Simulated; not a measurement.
# Formation energy of SnP

```
Sn P
1.0
     0.00000    2.79594    2.79594
     2.79594    0.00000    2.79594
     2.79594    2.79594    0.00000
Sn P
1 1
Direct
  0.50000 0.50000 0.50000
  0.00000 0.00000 0.00000
```

The cell comes from a relaxation on PAW files under the same functional, begun from a database entry that needn't be the ground state.

Level of theory: DFT with PBE, scalar-relativistic, in the program; a Γ-centred 13×13×13 k mesh, Fermi–Dirac smearing of 0.05 eV, no spin polarisation. LAPW: all electrons, basis error target 0.5 meV/atom; PAW: frozen-core files, cutoff 420 eV; crystal datasets: all electrons, by PAW datasets that the program makes for each cell.

The elements are taken as P black P, Sn alpha-Sn, each relaxed on PAW files under the same functional and computed by the same method as the compound; zero-point and thermal terms are left out. PBE lacks dispersion, which leaves layered or molecular solids underbound, be they references or the compound itself.

Spin–orbit coupling is left out, which matters for the heavy atoms.

Problem. Give the formation energy by each method, with the residual pressure at this cell and the LAPW gap.

Solution. 

```json
{"method": "LAPW", "ΔE(formation) (eV/atom)": "-0.022", "P at this cell (GPa)": "-0.03", "gap (eV)": "0.00"}
{"method": "PAW", "ΔE(formation) (eV/atom)": "-0.023", "P at this cell (GPa)": "-0.03", "gap (eV)": "–"}
{"method": "crystal datasets", "ΔE(formation) (eV/atom)": "-0.022", "P at this cell (GPa)": "-0.03", "gap (eV)": "–"}
```

Problem. Give the LAPW value for one formula unit in kJ/mol.

Solution. -0.022 eV/atom × 2 atoms × 96.485 kJ/(mol·eV) = -4.2 kJ/mol, at zero temperature and without zero-point motion.

Problem. How does the cell move when LAPW relaxes it further?

Solution. It takes no step: the LAPW pressure of -0.03 GPa and the forces already lie within the run's tolerances.

Time and hardware: 4 timed runs behind this (inputs of 2 atoms) needed 1.5 to 8.7 s of wall time each, on one thread of AMD EPYC 9R45 (Zen 5). Launch command: `dft run input.yaml --threads 1 --pin off --max-ram 2048MiB --backend cpu --events-out ev --progress --plain --runs-dir out`. The hosts were shared, so the times are rough. The program was a development build.
